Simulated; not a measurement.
# SnSb: a single-point run

The task is a single-point run on SnSb. The structure is shown as the input types it.

Program: an electronic-structure code. Level of theory: DFT, PBE, norm-conserving pseudopotentials, the program's default files, scalar-relativistic. These are calculated values, not measurements.

### Step 1. The system as given

The structure is cubic, space group Fm-3m (No. 225). The conventional cell has a = 4.865 Å, b = 4.865 Å, c = 4.865 Å, α = 90.00°, β = 90.00°, γ = 90.00°. Sn (site symmetry m-3m) is surrounded by 6 Sb at 2.43 Å. Sb (site symmetry m-3m) is surrounded by 6 Sn at 2.43 Å.

As a file:

```
CELL_PARAMETERS angstrom
0.00000 2.43269 2.43269
2.43269 0.00000 2.43269
2.43269 2.43269 0.00000
ATOMIC_POSITIONS crystal
Sn 0.00000 0.00000 0.00000
Sb 0.50000 0.50000 0.50000
```

### Step 2. Input and run

Contents of input.yaml:

```yaml
crystal:
  lattice:
    - [0.0, 2.4326921121, 2.4326921121]
    - [2.4326921121, 0.0, 2.4326921121]
    - [2.4326921121, 2.4326921121, 0.0]
  atoms:
    - { symbol: Sn, position: [0.0, 0.0, 0.0] }
    - { symbol: Sb, position: [0.5, 0.5, 0.5] }
kpoints:
  mp_grid: { grid: [10, 10, 10] }
scf:
  occupations: { method: fermi_dirac, width: 0.05 }
hamiltonian:
  xc: pbe
  pseudopotentials: { kind: nc }
output:
  forces: true
  stress: true
  eigenvalues: true
  efg: { contact_densities: true }
  populations: true
```

Command:

```
$ dft run input.yaml --threads 1 --pin off --max-ram 2048MiB --backend cpu --events-out ev --progress --plain --runs-dir out
```

The program printed:

```text
Error: output.efg without hamiltonian.pseudopotentials.kind: paw|paw_fr|all_electron or hamiltonian.pseudopotentials.kind: all_electron — the all-electron EFG reconstruction needs the PAW one-centre densities; drop the efg request, or set kind: paw (paw_fr under spin-orbit coupling) (under a functional that reads the kinetic-energy density, kind: paw is refused in some combinations and carries risks of its own in the rest: see hamiltonian.xc for the refusals and hamiltonian.pseudopotentials.kind for the risks, both in the input reference; kind: paw is refused beside gw.static_remainder)
```

Wall time 0.02 s (1 thread of Arm Neoverse V1, shared host); peak memory 0.031 GiB.

### Step 3. Reading the log

The run ended at the input check. Its message: «output.efg without hamiltonian.pseudopotentials.kind: paw|paw_fr|all_electron or hamiltonian.pseudopotentials.kind: all_electron — the all-electron EFG reconstruction needs the PAW one-centre densities; drop the efg request ...»

The program refuses this combination of settings.

The cure: leave the request out or change the method.

### Step 4. Results

```
quantity                            value
  ending                          refused
   cause  not implemented for this set-up
```

What this shows: No usable result came of this input.
